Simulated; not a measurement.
An added N started as a split pair with an O atom in anatase TiO2, 109 atoms, charge −1

All numbers come from an electronic-structure code (PAW, plane waves, no spin–orbit coupling) at the single k point (¼, ¼, ¼) without its symmetry partners. The atoms were relaxed with PBEsol in a fixed cell; other functionals are single points on those atoms unless said otherwise. The valence top and gap of the host come from its small cell on a dense mesh, with the band extrema sought between the mesh points, lined up by the mean potential, PBEsol gap 2.10 eV, HSE06 gap 3.65 eV, r²SCAN gap 2.54 eV. The charge correction uses an assumed dielectric constant of 40.

Cell: a = 11.311 Å, b = 11.311 Å, c = 9.548 Å, α = 90.00°, β = 90.00°, γ = 90.00°.

Nearest atoms after relaxation, from the placed atom (for vacancies from the middle of the vacant sites): O at 1.43 Å, Ti at 2.01 Å, Ti at 2.01 Å, Ti at 2.04 Å, O at 2.57 Å, O at 2.57 Å, O at 2.59 Å, O at 2.59 Å.

Chemical potentials μ are those of reference phases of the elements at zero temperature by the same functional (the usual solids, diamond for C, grey Sn, and the molecules H2, N2, O2, F2, Cl2, Br2 and S8).

```tsv
functional	E(defect) − E(host) − Σ nμ + q·E_VBM (eV)	monopole (eV)	alignment (eV)	formation energy at E_F = VBM (eV)	moment (μB)	wall time, shared host
PBEsol	5.15	0.05	-0.07	5.13	0 (no spin)	8.3 s on NVIDIA GB200 (relaxation)
HSE06	6.82	0.05	-0.06	6.81	0 (no spin)	45 s on NVIDIA GB200
r²SCAN	5.82	0.05	-0.07	5.80	0 (no spin)	6.6 s on NVIDIA GB200
```

HSE06 one-electron levels near the gap (the ten most localised at most), from the host's valence top, not corrected for the charge's images:

| level (eV) | spin | filling | atoms sharing it | element of the atom with most weight |
| --- | --- | --- | --- | --- |
| -0.29 | both | 2.00 | 53.0 | spread |
| -0.28 | both | 2.00 | 51.6 | spread |
| -0.28 | both | 2.00 | 54.5 | spread |
| -0.26 | both | 2.00 | 38.5 | spread |
| -0.25 | both | 2.00 | 50.6 | spread |
| -0.23 | both | 2.00 | 49.0 | spread |
| -0.13 | both | 2.00 | 62.9 | spread |
| -0.09 | both | 2.00 | 57.1 | spread |
| 0.50 | both | 2.00 | 8.4 | N |
| 0.87 | both | 2.00 | 4.9 | N |

r²SCAN one-electron levels near the gap (the ten most localised at most), from the host's valence top, not corrected for the charge's images:

| level (eV) | spin | filling | atoms sharing it | element of the atom with most weight |
| --- | --- | --- | --- | --- |
| -0.29 | both | 2.00 | 53.8 | spread |
| -0.28 | both | 2.00 | 52.2 | spread |
| -0.27 | both | 2.00 | 47.7 | spread |
| -0.27 | both | 2.00 | 53.5 | spread |
| -0.26 | both | 2.00 | 38.7 | spread |
| -0.25 | both | 2.00 | 51.7 | spread |
| -0.22 | both | 2.00 | 52.2 | spread |
| -0.09 | both | 2.00 | 57.5 | spread |
| 0.39 | both | 2.00 | 9.1 | N |
| 0.77 | both | 2.00 | 5.2 | N |

All elements are taken at their own reference at once; growth conditions shift these energies, within the limits that competing phases set.

One k point and a cell of this size can leave errors of several tenths of an eV in such numbers.
